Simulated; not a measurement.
Notes on MgGa₁₅N₁₆

```
CELL_PARAMETERS angstrom
-4.46092 4.46092 4.46092
4.46092 -4.46092 4.46092
4.46092 4.46092 -4.46092
ATOMIC_POSITIONS crystal
Mg 0.00000 0.00000 0.00000
Ga 0.00000 0.25000 0.75000
Ga 0.00000 0.50000 0.50000
Ga 0.00000 0.75000 0.25000
Ga 0.25000 0.00000 0.75000
Ga 0.25000 0.25000 0.50000
Ga 0.25000 0.50000 0.25000
Ga 0.25000 0.75000 0.00000
Ga 0.50000 0.00000 0.50000
Ga 0.50000 0.25000 0.25000
Ga 0.50000 0.50000 0.00000
Ga 0.50000 0.75000 0.75000
Ga 0.75000 0.00000 0.25000
Ga 0.75000 0.25000 0.00000
Ga 0.75000 0.50000 0.75000
Ga 0.75000 0.75000 0.50000
N 0.26359 0.26359 0.26359
N 0.25000 0.50000 0.00000
N 0.25000 0.75000 0.75000
N 0.25000 0.00000 0.50000
N 0.50000 0.25000 0.00000
N 0.50000 0.50000 0.75000
N 0.50000 0.75000 0.50000
N 0.50000 0.00000 0.25000
N 0.75000 0.25000 0.75000
N 0.75000 0.50000 0.50000
N 0.75000 0.75000 0.25000
N 0.73641 0.00000 0.00000
N 0.00000 0.25000 0.50000
N 0.00000 0.50000 0.25000
N 0.00000 0.73641 0.00000
N 0.00000 0.00000 0.73641
```

Method: r2SCAN, collinear spin; PAW, plane waves to 500 eV, 3×3×3 (shifted by 0.5, 0.5, 0.5 steps) mesh, fermi-dirac occupations (width 0.1 eV), atoms fixed.

The state carries no moments; the state need not be the lowest.

- Electronic structure: It is a metal, with about 6.4 states/eV a cell as the mean within 0.25 eV of the Fermi level, mostly N p (92 %).
- Formation energy: -0.60 eV an atom against the elements' usual phases (free molecules for gases, crystals otherwise, with no correction for O₂ or N₂), so it is bound against them; other compounds may still compete. Relaxing would lower it.
- Charges: Bader charges in e: Mg +1.69, Ga +1.65, N -1.73 to -1.63. In the mean Mg gives up most and N takes most.
- Forces: The largest is on N28 (and as large on other atoms): 0.39 eV/Å, components (-0.22, 0.22, 0.22). It makes 106° with the line to a nearest neighbour, Ga12 at 1.90 Å.

Origin: a cell with a point defect, so it need not be a known compound. Caveats: the k mesh is coarse if the cell is a metal.

Time and hardware: the run behind this (32 atoms in its input) took 2.8 min on 4 threads (processor not recorded). The program was a development build.
